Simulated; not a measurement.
Here are 2 structures of PSb, each relaxed with r2SCAN. The cells were built from prototypes, so some may not be known phases; spin polarisation is off.

- buckled honeycomb monolayer: the sheet's in-plane cell has a = 3.715 Å, b = 3.715 Å (γ = 120.0°), and its outermost atoms lie 1.41 Å apart along the normal. P has 3 Sb at 2.57 Å; Sb has 3 P at 2.57 Å.
- puckered monolayer: in-plane lattice: a = 4.733 Å, b = 3.802 Å, γ = 90.0°; thickness between the outer nuclei 2.75 Å. P has 1 P at 2.19 Å and 2 Sb at 2.57 Å; Sb has 2 P at 2.57 Å and 1 Sb at 2.90 Å.

(1) Which is lowest in energy with r2SCAN, and by how much?

(2) Does the order change among the functionals that relaxed these cells?

(3) What gaps does HSE06 give on these cells?

(4) What gaps does PBE give on these cells?

## Answers

(1) Among these cells the lowest with r2SCAN is puckered monolayer, 33 meV an atom below the next, buckled honeycomb monolayer. Other structures, not computed here, could lie lower.

(2) Not for the lowest cell. PBEsol, PBE agree on the lowest cell. PBEsol: buckled honeycomb monolayer 70, puckered monolayer 0 meV an atom. PBE: buckled honeycomb monolayer 35, puckered monolayer 0 meV an atom.

(3) buckled honeycomb monolayer: 2.40 i (Γ → Γ–M (0.67)); puckered monolayer: 1.04 i (Γ–X (0.77) → Γ) (eV; d direct, i indirect).

(4) buckled honeycomb monolayer: 1.79 i (Γ → Γ–M (0.67)); puckered monolayer: 0.58 i (Γ–X (0.80) → Γ) (eV; d direct, i indirect).

Spin-orbit coupling is left out, which matters wherever the heavy atoms make up the band edges.

Where an edge lies off the special points, it is a point of the mesh or the k point where a search put PBE's edge or least direct gap, reused for the other functionals, whose own edges may lie a little apart.

The meshes of the hybrids are coarse, so their gaps aren't converged to the digits shown.

Run times: 7 of the runs behind this (inputs of 4 atoms) took 9.6 to 44 s of wall time each (median 32 s), on 2 threads of AMD EPYC 7R13 (Zen 3), plus one NVIDIA H100 GPU for 5 of the runs. For example: PBE band structure, 9.6 s on 2 threads; r2SCAN single point, 17 s on 2 threads; r2SCAN relaxation, 32 s on one NVIDIA H100 GPU, with 2 threads; HSE06 single point, 44 s on one NVIDIA H100 GPU, with 2 threads. Each time covers all that its run computed. The hosts were shared, so the times are rough. The program was a development build.
